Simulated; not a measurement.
4 guesses for TaTiN and where they end

Method: DFT PBE, scalar-relativistic, plane waves, PAW. All cells share a 420 eV cutoff and Γ-centred k meshes spaced at most about 0.3 Å⁻¹ (about 0.25 or finer for metals, 2π included). No spin polarisation in the final relaxations.

Each guess was relaxed in cell and atoms at zero pressure, within the symmetry of its start. These are static total energies at zero pressure. Coordination counts N atoms around Ta and Ti (those within 1.25 times the shortest such distance or 1.15 times the sum of covalent radii, 1.27 where that leaves under three; a plus sign parts nearer from farther groups; the shortest distance is added where it exceeds 1.18 times the sum of covalent radii).

```
guess    made from  start group  V start (Å³/atom)  end group  V end (Å³/atom)  coordination at the end  gap on mesh (eV)  E over the lowest end (meV/atom)
    1  random cell       P4/mmm               15.0     P4/mmm             15.6    Ta 8 from 3.5 Å, Ti 4                 0                               978
    2   HoCoC type       P4/mmm               12.9     P4/mmm             13.1               Ta 4, Ti 2                 0                                 0
    3  MnAlPt type     P6_3/mmc               13.7   P6_3/mmc             13.2  Ta 2+3, Ti 6 from 2.9 Å                 0                              1383
    4   YZnSi type        P-6m2               15.1          ?                ?                        ?                 ?                                 ?
```

Guess 4 as it starts:

```cif
data_structure
_symmetry_space_group_name_H-M 'P-6m2'
_symmetry_Int_Tables_number 187
_cell_length_a 3.7422
_cell_length_b 3.7422
_cell_length_c 3.7328
_cell_angle_alpha 90.000
_cell_angle_beta 90.000
_cell_angle_gamma 120.000
_cell_volume 45.27
loop_
_atom_site_label
_atom_site_type_symbol
_atom_site_symmetry_multiplicity
_atom_site_Wyckoff_symbol
_atom_site_fract_x
_atom_site_fract_y
_atom_site_fract_z
_atom_site_occupancy
Ti1 Ti 1 a 0.00000 0.00000 0.00000 1
Ta1 Ta 1 f 0.66667 0.33333 0.50000 1
N1 N 1 d 0.33333 0.66667 0.50000 1
```

Question: Predict the end of this guess and its energy over the lowest end.

Answer: It ends in space group P-6m2 (No. 187), with a = 3.407 Å, c = 4.883 Å, 16.4 Å³/atom and no gap. It lies 1.02 eV/atom over the lowest end, above guess 1 and below guess 3. Counting N atoms around Ta and Ti, this end has Ta 3, Ti 6 from 3.1 Å and the lowest (guess 2) has Ta 4, Ti 2.

```
CELL_PARAMETERS angstrom
3.40728 0.00000 0.00000
-1.70364 2.95079 0.00000
0.00000 0.00000 4.88342
ATOMIC_POSITIONS crystal
Ti 0.00000 0.00000 0.00000
Ta 0.66667 0.33333 0.50000
N 0.33333 0.66667 0.50000
```

The zero of energy is the elements' standard structures at the same level (N₂ as a molecule); no fitted shifts are applied.

Question: Is the lowest end bound against the elements?

Answer: Yes: its formation energy is −0.93 eV/atom. Whether it is stable depends on the other phases of the system, which aren't compared here.

Spin–orbit coupling, which can matter for Ta, is left out. Cells relaxed within their symmetry can be saddle points. A lower structure may well exist outside this small set. Some structure types and database cells were kept out of the candidates from the start, so a known form may be missing.

Time and hardware: 4 of the runs behind this (PBE cell relaxation; inputs of 3 to 6 atoms) took 1.7 to 4.9 min of wall time each, on one thread of AMD EPYC (Zen 3). Launch command: `dft run input.yaml --threads 1 --pin off --max-ram 2560MiB --backend cpu --events-out ev --progress --plain --runs-dir out`. The hosts were shared, so the times are rough. The program was a development build.
